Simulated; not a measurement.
## CaTiN2, a strained cell with displaced atoms

```
Ca Ti N
1.0
     3.95786   -0.02576   -0.00251
    -0.02365    3.64738    0.01491
    -0.00482    0.03112    7.67131
Ca Ti N
2 2 4
Cartesian
  0.2825 0.0247 6.4912
  2.4499 1.7806 1.1870
  0.2918 3.5921 3.1005
  2.1820 1.9000 4.4476
  2.2157 3.6169 3.6881
  0.3393 1.8065 4.0424
  0.4344 0.0367 1.2645
  2.4386 1.9073 6.4605
```

Level: r2SCAN, with U_eff = 3.27 eV on Ti d, V = 1.06 eV between Ti d and N p within 2.193 Å (all-electron-ortho-atomic projectors), no spin polarisation; 500 eV; 5×5×3 (shifted by 0, 0.5, 0.5 steps) mesh; fermi-dirac occupations (width 0.1 eV); the program, fixed geometry.

(1) What is the band gap?

(2) What is the character of the valence top and the conduction bottom?

(3) What does the stress say?

(4) Describe some of the short contacts.

(5) Where is the largest force?

Origin: a strained cell with displaced atoms, so it need not be a known compound. Caveats: an odd or shifted mesh can miss the band edges, so this level's true gap may be smaller; atoms or cell far from equilibrium.

Answers

(1) The gap on the k mesh is 2.17 eV; the mesh may miss the band edges, so the true gap of this level can be smaller.

(2) Within 0.7 eV of the edges, the states project mainly on N p (86 %) below the gap and on Ti d (70 %) above it.

(3) The pressure is -2.6 GPa (compression positive), so with the atoms held at these fractions the cell would first shrink; the forces are large, so a full relaxation may end otherwise. The principal stresses -7.9, -1.9, 2.0 GPa differ, so its shape would change too.

(4) Ti–N at 1.83 Å: least valence density 1.12 e/Å³ and ELF 0.36 there. Ca–N at 2.40 Å: least valence density 0.28 e/Å³ and ELF 0.13 there, a closed-shell (ionic or weak) contact. Both are smooth PAW fields, read partly inside the augmentation spheres.

(5) The largest is on Ti4: 4.87 eV/Å, components (2.13, -1.76, 4.01). It makes 131° with the line to a nearest neighbour, N5 at 1.88 Å.

Time and hardware: the run behind this (8 atoms in its input) took 67 s (wall time) on one thread (processor not recorded). The program was a development build.
